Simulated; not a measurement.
RbH (rocksalt), relaxed with r2SCAN in a PAW code. It is cubic, Fm-3m (No. 225); a = 6.004 Å in the conventional setting, 27.06 Å³ an atom. Rb has 6 H at 3.00 Å; H has 6 Rb at 3.00 Å.

The axes x, y and z are those of this cell:
```yaml
crystal:
  lattice:
    - [0.00000, 3.00212, 3.00212]
    - [3.00212, 0.00000, 3.00212]
    - [3.00212, 3.00212, 0.00000]
  atoms:
    - { symbol: Rb, position: [0.00000, 0.00000, 0.00000] }
    - { symbol: H, position: [0.50000, 0.50000, 0.50000] }
```

Unstrained: With PBE the gap is 2.911 eV and direct, at L. The r2SCAN gap is direct at L: 3.323 eV. The HSE06 gap is direct at L: 3.907 eV. Meshes: PBE 8×8×8, r2SCAN 8×8×8, HSE06 6×6×6. Strains are changes of length per length. After each strain the atoms were relaxed again with r2SCAN within the symmetry that the strain leaves, so tilts or polar shifts that break it weren't tested; points keep the names that they have in the unstrained zone. Calculated for a static, non-magnetic cell.

**Question.** Estimate what isotropic -0.5 % on every length does to the gap.

**Answer.** PBE: the gap goes from 2.911 to 2.904 eV (-0.007 eV). r2SCAN: the gap goes from 3.323 to 3.315 eV (-0.008 eV). HSE06: the gap goes from 3.907 to 3.904 eV (-0.003 eV). The r2SCAN energy rises by 0.2 meV an atom.

**Question.** Apply uniaxial +3.0 % along x, other directions held. How far does the gap move, against the unstrained cell?

**Answer.** PBE: the gap goes from 2.911 to 2.920 eV (+0.009 eV). r2SCAN: the gap goes from 3.323 to 3.332 eV (+0.009 eV). HSE06: the gap goes from 3.907 to 3.909 eV (+0.002 eV). The r2SCAN energy rises by 1.9 meV an atom.

**Question.** Estimate what epitaxial -3.0 % in the plane normal to [111], free normal strain +1.97 % does to the gap.

**Answer.** PBE: the gap goes from 2.911 to 2.780 eV (-0.131 eV); it turns from direct (L) to indirect (L → L [(1/2, 1/2, 1/2)]); the L points, equivalent before, split by 99 meV, and the valence top lies at those like (0, 0, 1/2); the L points, equivalent before, split by 110 meV, and the conduction bottom lies at those like (1/2, 1/2, 1/2). r2SCAN: the gap goes from 3.323 to 3.205 eV (-0.118 eV); it turns from direct (L) to indirect (L → L [(1/2, 1/2, 1/2)]); the L points, equivalent before, split by 103 meV, and the valence top lies at those like (0, 0, 1/2); the L points, equivalent before, split by 93 meV, and the conduction bottom lies at those like (1/2, 1/2, 1/2). HSE06: the gap goes from 3.907 to 3.786 eV (-0.121 eV); it turns from direct (L) to indirect (L → L [(1/2, 1/2, 1/2)]); the L points, equivalent before, split by 111 meV, and the valence top lies at those like (0, 0, 1/2); the L points, equivalent before, split by 106 meV, and the conduction bottom lies at those like (1/2, 1/2, 1/2). The r2SCAN energy rises by 3.8 meV an atom.

**Question.** Apply epitaxial -2.5 % in the xy plane, free normal strain +0.77 %. How far does the gap move, against the unstrained cell?

**Answer.** PBE: the gap goes from 2.911 to 2.885 eV (-0.026 eV). r2SCAN: the gap goes from 3.323 to 3.296 eV (-0.027 eV). HSE06: the gap goes from 3.907 to 3.892 eV (-0.015 eV). The r2SCAN energy rises by 3.6 meV an atom.

**Question.** Apply uniaxial +0.5 % along z, other directions held. How far does the gap move, against the unstrained cell?

**Answer.** PBE: the gap goes from 2.911 to 2.913 eV (+0.002 eV). r2SCAN: the gap goes from 3.323 to 3.325 eV (+0.002 eV). HSE06: the gap goes from 3.907 to 3.908 eV (+0.001 eV). The r2SCAN energy rises by 0.1 meV an atom.

The meshes of the hybrids are coarse, so their gaps aren't converged to the digits shown.

Wall-clock times with 2 atoms in the input: PBE single point (6 runs), 1.8 to 3.4 s each; r2SCAN single point (6 runs), 4.5 to 7.8 s each; HSE06 single point (6 runs), 90 s to 2.1 min each. They ran on 2 threads (processor not recorded). Launch command: `dft run input.yaml --threads 2 --pin off --max-ram 2211MiB --backend cpu --events-out ev --progress --plain --runs-dir out`. Each time covers all that its run computed. The program was a development build.
